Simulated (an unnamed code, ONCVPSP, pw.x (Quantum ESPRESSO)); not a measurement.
# From atom to crystal: ONCV potential for rubidium (Rb)

rubidium, optimised norm-conserving Vanderbilt (ONCV), made with ONCVPSP 4.0.1 (PBE, scalar-relativistic). Core [Ar] 3d10, reference 4s2 4p6 (charge +1). Waves: 4s: rc 2.35 bohr, ncon 4, nbas 7, qcut 4.9 1/bohr, 2 projectors, debl 1.7 Ha; 4p: rc 2.65 bohr, ncon 4, nbas 7, qcut 5.2 1/bohr, 2 projectors, debl 3.8 Ha; d scattering state at 0.26 Ha: rc 2.45 bohr, ncon 5, nbas 10, qcut 3.5 1/bohr, 2 projectors, debl 0.9 Ha; f scattering state at 0.27 Ha: rc 2.45 bohr, ncon 4, nbas 8, qcut 4.3 1/bohr, 2 projectors, debl 2 Ha. Local part: polynomial inside 2.05 bohr (lpopt 5, dvloc0 3 Ha). Core correction: Teter function, fcfact 4.5, rcfact 1.75.

In the d channel the program set the typed energies aside and used 0.050, 0.950 Ha.

Atomic tests: cutoffs needed: 7.9 Ha and 9.8 Ha (the cutoffs (Ha) at which the residual kinetic energy of the hardest occupied pseudo-wave falls to 1 and 0.1 mHa per electron) The cutoffs count occupied waves only; projector 2 of the f channel, the hardest unoccupied one, needs 41 Ha at the loose tolerance.; ghost test: no bound ghost flagged; no localised positive-energy state flagged; largest excitation error: +3.1 meV (all-electron minus pseudo) for 4s2 4p6 5p1, out of 4 test configurations.

Crystal test: fcc Rb in pw.x 7.5, no spin, 8³ k-points, Fermi–Dirac smearing 0.01 Ry, cutoffs 50/200 Ry. The lattice is a test structure that the element need not adopt, and mesh and smearing are coarse.

pw.x input:

```
&control
  calculation='scf', prefix='x', pseudo_dir='./', outdir='./tmp', tstress=.true., disk_io='low'
/
&system
  ibrav=0, nat=1, ntyp=1, ecutwfc=50, ecutrho=200, nbnd=12,
  occupations='smearing', smearing='fd', degauss=0.01
/
&electrons
  conv_thr=1e-09, mixing_beta=0.4, electron_maxstep=70
/
ATOMIC_SPECIES
Rb 1.0 Rb.UPF
CELL_PARAMETERS angstrom
  0.00000000 3.58444938 3.58444938
  3.58444938 0.00000000 3.58444938
  3.58444938 3.58444938 0.00000000
ATOMIC_POSITIONS crystal
Rb 0.0000 0.0000 0.0000
K_POINTS automatic
8 8 8 0 0 0
```

```bash
pw.x < Rb.scf.in > Rb.scf.out
```

**Question.** How does the run end?

**Answer.** It converges; the pressure is -0.01 GPa against -0.00 GPa from all-electron LAPW.  The log shows:

```
     kinetic-energy cutoff     =      50.0000  Ry
     charge density cutoff     =     200.0000  Ry
     scf convergence threshold =      1.0E-09
     Exchange-correlation= PBE
     number of k points=    29  Fermi-Dirac smearing, width (Ry)=  0.0100
     iteration #  1     ecut=    50.00 Ry     beta= 0.40
     total energy              =     -58.14858448 Ry
     estimated scf accuracy    <       0.85510103 Ry
     iteration #  2     ecut=    50.00 Ry     beta= 0.40
     total energy              =     -58.21870075 Ry
     estimated scf accuracy    <       0.06663388 Ry
     iteration #  3     ecut=    50.00 Ry     beta= 0.40
     total energy              =     -58.22812292 Ry
     estimated scf accuracy    <       0.00514502 Ry
     iteration #  4     ecut=    50.00 Ry     beta= 0.40
     total energy              =     -58.22834618 Ry
     estimated scf accuracy    <       0.00035275 Ry
     [... 2 iterations left out ...]
     iteration #  7     ecut=    50.00 Ry     beta= 0.40
     total energy              =     -58.22840221 Ry
     estimated scf accuracy    <       0.00000014 Ry
     iteration #  8     ecut=    50.00 Ry     beta= 0.40
     total energy              =     -58.22840158 Ry
     estimated scf accuracy    <       0.00000101 Ry
     iteration #  9     ecut=    50.00 Ry     beta= 0.40
     total energy              =     -58.22840181 Ry
     estimated scf accuracy    <          1.0E-09 Ry
     iteration # 10     ecut=    50.00 Ry     beta= 0.40
     the Fermi energy is     1.8620 ev
!    total energy              =     -58.22840181 Ry
     estimated scf accuracy    <          3.2E-10 Ry
     smearing contrib. (-TS)   =      -0.00417934 Ry
     The total energy is F=E-TS. E is the sum of the following terms:
     one-electron contribution =     -26.87869093 Ry
     hartree contribution      =      14.78287087 Ry
     xc contribution           =     -18.71518684 Ry
     ewald contribution        =     -27.41321557 Ry
     convergence has been achieved in  10 iterations
          total   stress  (Ry/bohr**3)                   (kbar)     P=       -0.07
```

One of the runs behind this, made with ONCVPSP, took 5.3 s on one thread of Intel Xeon Platinum 8375C. Command: `oncvpsp.x < Rb.dat > Rb.out`. The machine was shared with other jobs, which can slow a run.
